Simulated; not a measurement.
Computed with an electronic-structure code, DFT PBE, scalar-relativistic, plane waves, PAW. All cells share a 420 eV cutoff and Γ-centred k meshes spaced about 0.3 Å⁻¹ or finer (0.25 for metals, 2π included). No spin polarisation in the final relaxations.

These are static total energies at zero pressure. All come from trial cells, and lower structures may exist.

Task: Order these relaxed structures of Ti3Te3Mo2 by energy, lowest first, with the energy over the lowest of them.
A.

```xyz
8
Lattice="3.5015 0.0000 0.0000 0.0000 4.5148 0.0000 0.0000 0.0000 9.3307" Properties=species:S:1:pos:R:3 pbc="T T T"
Ti    1.7507    0.0000    0.0000
Ti    0.0000    2.2574    4.6654
Ti    0.0000    2.2574    0.0000
Te    1.7507    2.2574    2.1440
Te    1.7507    2.2574    7.1867
Te    1.7507    0.0000    4.6654
Mo    0.0000    0.0000    2.2323
Mo    0.0000    0.0000    7.0985
```

B.

```xyz
8
Lattice="7.4686 0.0000 0.0000 -3.7343 6.4680 0.0000 0.0000 0.0000 3.4575" Properties=species:S:1:pos:R:3 pbc="T T T"
Ti    3.2898    0.0000    1.7287
Ti    2.0894    3.6190    1.7287
Ti   -1.6449    2.8490    1.7287
Te    5.4825    0.0000    0.0000
Te    0.9931    1.7200    0.0000
Te   -2.7412    4.7480    0.0000
Mo    0.0000    4.3120    0.0000
Mo    3.7343    2.1560    0.0000
```

C.

```xyz
8
Lattice="3.4651 0.0000 0.0000 0.0000 3.4651 0.0000 0.0000 0.0000 12.5388" Properties=species:S:1:pos:R:3 pbc="T T T"
Ti    0.0000    0.0000    6.4003
Ti    0.0000    0.0000   12.3363
Ti    0.0000    0.0000    3.0020
Te    1.7326    1.7326    8.0273
Te    1.7326    1.7326    1.3595
Te    1.7326    1.7326    4.6999
Mo    0.0000    0.0000    9.7061
Mo    1.7326    1.7326   11.0184
```

Result: C (0 meV/atom), B (113 meV/atom), A (163 meV/atom). Forms: C P4mm; B P-62m; A Pmmm. Counting Te atoms around Mo and Ti (those within 1.25 times the shortest such distance or 1.15 times the sum of covalent radii, 1.27 where that leaves under three; a plus sign parts nearer from farther groups; a slash parts the counts of unlike sites): C has Ti 4/8, Mo 2/4; B has Ti 2+4, Mo 3; A has Ti 4/8, Mo 6.

These runs have no spin–orbit coupling, which can matter for Te. With atoms moved at random, P4mm came back. Without a clear test, and held by symmetry: P-62m and Pmmm. Some types were kept out of the candidates beforehand, so the set may lack a known form.

Cost: 6 of the runs behind this (PBE cell relaxation; inputs of 8 atoms) took 56 s to 6.3 min of wall time each (median 2.8 min), on one thread of Intel Xeon Platinum 8259CL (Skylake/Cascade Lake). Launch command: `dft run input.yaml --threads 1 --pin off --max-ram 2560MiB --backend cpu --events-out ev --progress --plain --runs-dir out`. The hosts were shared with other jobs. The program was a development build.
